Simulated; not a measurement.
AlGaP₂, ordered on the zincblende lattice (P-4m2) with 8 atoms a cell at its r2SCAN geometry, run in a PAW code at 3 levels of theory. No spin polarisation and no zero-point or thermal motion; the cell was built from a prototype and may be hypothetical.

The r2SCAN input:
```yaml
crystal:
  lattice:
    - [3.86733375, 0.0, 0.0]
    - [0.0, 3.86733375, 0.0]
    - [0.0, 0.0, 10.9182176981]
  atoms:
    - { symbol: Al, position: [0.5, 0.0, 0.8744544416] }
    - { symbol: P, position: [0.5, 0.5, 0.0] }
    - { symbol: Al, position: [0.0, 0.5, 0.1255455584] }
    - { symbol: P, position: [0.0, 0.0, 0.2505699479] }
    - { symbol: Ga, position: [0.5, 0.0, 0.3755828053] }
    - { symbol: P, position: [0.5, 0.5, 0.5] }
    - { symbol: Ga, position: [0.0, 0.5, 0.6244171947] }
    - { symbol: P, position: [0.0, 0.0, 0.7494300521] }
kpoints:
  mp_grid: { grid: [6, 6, 2] }
  band_path:
    path:
      - [0.0, 0.0, 0.0]
      - [0.0, 0.5, 0.0]
      - [0.5, 0.5, 0.0]
      - [0.0, 0.0, 0.5]
      - [0.0, 0.5, 0.5]
      - [0.5, 0.5, 0.5]
    npoints: 1
hamiltonian:
  xc: r2scan
scf:
  occupations: { method: fixed }
  n_extra_bands: 6
output:
  forces: true
  stress: true
  eigenvalues: true
```

Main results, then, where recorded, the levels near the gap in eV from the Fermi energy (columns number the bands from 0), one row a point of the path (Γ, X, M, Z, R, A):
```
Crystal: 8 atoms, lattice volume = 163.296 Å³
Symmetry: 8 space group operations
Space group: P-4m2 (ITA 115)
```
```
Basis set: ecut = 500 eV, 4115 PW (Γ)
k-points: 20 of 72
SCF 1 converged in 7 iterations: F = -11703.073469 eV  dr2 = 8.05e-8
Free energy (F): -11703.073469 eV
Fermi energy:    5.834247 eV
--- Forces (eV/Å), atoms counted from 1 ---
  atom   1  Al      0.00000      0.00000      0.00148
  atom   2  P       0.00000      0.00000      0.00000
  atom   3  Al      0.00000      0.00000    -0.00148
  atom   4  P       0.00000      0.00000    -0.00095
  atom   5  Ga      0.00000      0.00000    -0.00030
  atom   6  P       0.00000      0.00000      0.00000
  atom   7  Ga      0.00000      0.00000      0.00030
  atom   8  P       0.00000      0.00000      0.00095
--- Stress (GPa, compression-positive) ---
       -0.002156       0.000000       0.000000
        0.000000      -0.002156       0.000000
        0.000000       0.000000       0.003127
  P = ⅓ Tr σ = -0.0004 GPa (-0.004 kbar)
```
```tsv
band_21	band_22	band_23	band_24	band_25	band_26	band_27	band_28
-1.541	-1.541	-0.004	0.000	0.000	1.888	2.348	2.603
-1.083	-0.978	-0.974	-0.970	-0.969	2.553	2.591	3.914
-3.196	-2.482	-2.479	-2.479	-2.478	1.869	1.913	2.431
-1.047	-0.730	-0.730	-0.438	-0.438	1.962	2.291	2.883
-1.879	-1.096	-1.065	-0.993	-0.983	3.143	3.210	3.821
-2.956	-2.950	-2.900	-2.851	-2.814	2.716	2.992	3.065
```

The r2SCAN gap is indirect, 1.87 eV (Γ to M), below the direct gap of 1.89 eV at Γ. Least and direct gap differ so little that the kind isn't settled. The lowest empty level at Γ lies only 18 meV higher, so the place of the conduction bottom isn't settled.

HSE06. Against the first input these blocks differ (the band path and keys that only write files left aside):
```yaml
kpoints:
  mp_grid: { grid: [4, 4, 2] }
hamiltonian:
  xc: hse06
```

```
Basis set: ecut = 420 eV, 3245 PW (Γ)
k-points: 12 of 32
SCF 1 stopped early in 4 iterations: F = -11667.796520 eV  dr2 = 1.78e-4
Exchange kernel: α = 0.2500, screened, ω = 0.2079 Å⁻¹, Wigner–Seitz truncation, v(0) = 1036.3424 eV·Å³, q-mesh 4×4×2
SCF 2 stopped early in 8 iterations: F = -11671.966469 eV  dr2 = 9.12e-6
hybrid outer 1: dexx = +2.426e-2 eV, tail = 7.34e-5 eV
SCF 3 converged in 6 iterations: F = -11671.966069 eV  dr2 = 1.09e-9
hybrid outer 2: dexx = +2.651e-6 eV, tail = 3.62e-8 eV, Δε = 5.04e-3 eV, ΔF = 1.19e-3 eV/Å
Free energy (F): -11671.966069 eV
Fermi energy:    5.564790 eV
--- Forces (eV/Å), atoms counted from 1 ---
  atom   1  Al      0.00000      0.00000      0.01078
  atom   2  P       0.00000      0.00000      0.00000
  atom   3  Al      0.00000      0.00000    -0.01078
  atom   4  P       0.00000      0.00000    -0.05637
  atom   5  Ga      0.00000      0.00000    -0.00935
  atom   6  P       0.00000      0.00000      0.00000
  atom   7  Ga      0.00000      0.00000      0.00935
  atom   8  P       0.00000      0.00000      0.05637
--- Stress (GPa, compression-positive) ---
        0.587962       0.000000       0.000000
        0.000000       0.587962       0.000000
        0.000000       0.000000      -0.064422
  P = ⅓ Tr σ = 0.3705 GPa (3.705 kbar)
```
```tsv
band_21	band_22	band_23	band_24	band_25	band_26	band_27	band_28
-1.623	-1.623	-0.013	-0.013	0.000	2.257	2.817	3.072
-1.154	-1.026	-1.020	-1.019	-1.011	2.988	3.019	4.376
-3.354	-2.608	-2.604	-2.604	-2.604	2.231	2.273	2.872
-1.118	-0.763	-0.763	-0.467	-0.467	2.365	2.695	3.347
-1.975	-1.151	-1.140	-1.040	-1.034	3.648	3.709	4.226
-3.111	-3.088	-3.040	-2.992	-2.956	3.103	3.378	3.470
```

HSE06 gives an indirect gap of 2.23 eV, from Γ to M; the least direct gap is 2.26 eV at Γ. The lowest empty level at Γ lies only 26 meV higher, so the place of the conduction bottom isn't settled. With the atoms held, the mean pressure is +0.4 GPa (compression positive). (The program warns that its thresholds are loose for a hybrid's stress.)

PBE0. Against the first input these blocks differ (the band path and keys that only write files left aside):
```yaml
kpoints:
  mp_grid: { grid: [4, 4, 2] }
hamiltonian:
  xc: pbe0
```

```
Basis set: ecut = 420 eV, 3245 PW (Γ)
k-points: 12 of 32
SCF 1 stopped early in 4 iterations: F = -11667.798298 eV  dr2 = 1.76e-4
Exchange kernel: α = 0.2500, full range, Wigner–Seitz truncation, v(0) = 10186.6599 eV·Å³, q-mesh 4×4×2
SCF 2 stopped early in 8 iterations: F = -11673.100697 eV  dr2 = 3.58e-6
hybrid outer 1: dexx = +3.525e-2 eV, tail = 7.86e-5 eV
SCF 3 converged in 7 iterations: F = -11673.100369 eV  dr2 = 1.47e-9
hybrid outer 2: dexx = +5.340e-6 eV, tail = 5.37e-8 eV, Δε = 3.59e-3 eV, ΔF = 8.19e-3 eV/Å
SCF 4 converged in 2 iterations: F = -11673.100369 eV  dr2 = 7.02e-10
hybrid outer 3: dexx = +1.713e-9 eV, tail = 1.73e-9 eV, Δε = 8.16e-5 eV, ΔF = 1.72e-4 eV/Å
Free energy (F): -11673.100369 eV
Fermi energy:    5.224707 eV
--- Forces (eV/Å), atoms counted from 1 ---
  atom   1  Al      0.00000      0.00000      0.01041
  atom   2  P       0.00000      0.00000      0.00000
  atom   3  Al      0.00000      0.00000    -0.01041
  atom   4  P       0.00000      0.00000    -0.04737
  atom   5  Ga      0.00000      0.00000    -0.00920
  atom   6  P       0.00000      0.00000      0.00000
  atom   7  Ga      0.00000      0.00000      0.00920
  atom   8  P       0.00000      0.00000      0.04737
--- Stress (GPa, compression-positive) ---
        0.395376       0.000000       0.000000
        0.000000       0.395376       0.000000
        0.000000       0.000000      -0.229413
  P = ⅓ Tr σ = 0.1871 GPa (1.871 kbar)
```
```tsv
band_21	band_22	band_23	band_24	band_25	band_26	band_27	band_28
-1.666	-1.666	-0.027	-0.027	0.000	2.930	3.497	3.736
-1.189	-1.055	-1.048	-1.039	-1.031	3.653	3.684	5.067
-3.423	-2.650	-2.647	-2.647	-2.646	2.894	2.937	3.543
-1.139	-0.791	-0.791	-0.489	-0.489	3.038	3.369	4.030
-2.015	-1.185	-1.175	-1.070	-1.063	4.326	4.389	4.914
-3.168	-3.144	-3.096	-3.047	-3.012	3.781	4.059	4.149
```

The PBE0 gap is indirect, 2.89 eV (Γ to M), below the direct gap of 2.93 eV at Γ. The lowest empty level at Γ lies only 36 meV higher, so the place of the conduction bottom isn't settled. The mean stress, +0.2 GPa, is small, and the program warns that its thresholds are loose for a hybrid's stress.

The hybrids run on coarser meshes, which limits their stresses and small splittings of levels.

Totals of different functionals can't be compared.

Spin-orbit coupling is left out.

Wall time of the runs with 8 atoms in the input: r2SCAN single point, 9.2 s on 2 threads; PBE band structure, 11 s on 2 threads; PBE relaxation, 25 s on 2 threads; r2SCAN relaxation, 31 s on 2 threads; PBE0 single point, 37 s on one NVIDIA H100 GPU, with 2 threads; HSE06 single point, 40 s on one NVIDIA H100 GPU, with 2 threads. They ran on 2 threads of AMD EPYC 7R13 (Zen 3), plus one NVIDIA H100 GPU for 2 of the runs. Each time covers all that its run computed. The hosts were shared, and the program was a development build.
